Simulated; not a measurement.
Zincblende YSb, relaxed with r2SCAN. Space group F-43m (No. 216), cubic; conventional cell a = 6.937 Å, 41.72 Å³ an atom. Around Y lie 4 Sb at 3.00 Å; around Sb lie 4 Y at 3.00 Å.

The axes x, y and z are those of this cell:
```yaml
crystal:
  lattice:
    - [0.00000, 3.46826, 3.46826]
    - [3.46826, 0.00000, 3.46826]
    - [3.46826, 3.46826, 0.00000]
  atoms:
    - { symbol: Y, position: [0.00000, 0.00000, 0.00000] }
    - { symbol: Sb, position: [0.25000, 0.25000, 0.25000] }
```

Unstrained: The PBE gap is direct at X: 1.458 eV. r2SCAN gives a direct gap of 1.752 eV at X. HSE06 gives a direct gap of 2.101 eV at X. Meshes: PBE 6×6×6, r2SCAN 6×6×6, HSE06 4×4×4. Strains are changes of length per length, and xy shears are angles. After each strain the atoms were relaxed again with r2SCAN within the symmetry that the strain leaves, so tilts or polar shifts that break it weren't tested; points keep the names that they have in the unstrained zone. Values at 0 K without nuclear motion; spin polarisation is off, and the phase may be a hypothetical one.

(1) Apply xy shear, engineering strain (angle) +4.37 %. How far does the gap move, against the unstrained cell?

(2) Apply uniaxial +4.46 % along [111], other directions held. How far does the gap move, against the unstrained cell?

(3) Estimate what biaxial -3.88 % in x and y, z held does to the gap.

(4) Order the strained cells by their HSE06 gap, smallest first.
A. uniaxial +4.46 % along [111], other directions held
B. xy shear, engineering strain (angle) +4.37 %
C. biaxial -3.88 % in x and y, z held

Results:

(1) PBE: the gap goes from 1.458 to 1.322 eV (-0.136 eV). r2SCAN: the gap goes from 1.752 to 1.609 eV (-0.143 eV). HSE06: the gap goes from 2.101 to 1.945 eV (-0.156 eV). The r2SCAN energy rises by 1.9 meV an atom.

(2) PBE: the gap goes from 1.458 to 1.422 eV (-0.036 eV). r2SCAN: the gap goes from 1.752 to 1.709 eV (-0.043 eV). HSE06: the gap goes from 2.101 to 2.054 eV (-0.047 eV). The r2SCAN energy rises by 13.4 meV an atom.

(3) PBE: the gap goes from 1.458 to 1.215 eV (-0.243 eV). r2SCAN: the gap goes from 1.752 to 1.509 eV (-0.243 eV). HSE06: the gap goes from 2.101 to 1.839 eV (-0.262 eV). The r2SCAN energy rises by 34.5 meV an atom.

(4) C (1.84 eV), B (1.95 eV), A (2.05 eV).

Spin-orbit coupling is left out, which matters wherever the heavy atoms make up the band edges.

The meshes of the hybrids are coarse, so their gaps aren't converged to the digits shown.

Wall times with 2 atoms in the input: PBE single point (4 runs), 1.7 to 4.5 s each; r2SCAN single point (4 runs), 3.2 to 9.3 s each; HSE06 single point (4 runs), 39 to 57 s each. They ran on 2 to 4 threads of Arm Neoverse N1 or Intel Xeon Platinum 8488C (Sapphire Rapids). Launch command of the longest: `dft run input.yaml --threads 4 --pin off --max-ram 3686MiB --backend cpu --events-out ev --progress --plain --runs-dir out`. The times give a sense of scale, and aren't a controlled comparison. The hosts were shared, so the times are rough. The program was a development build.
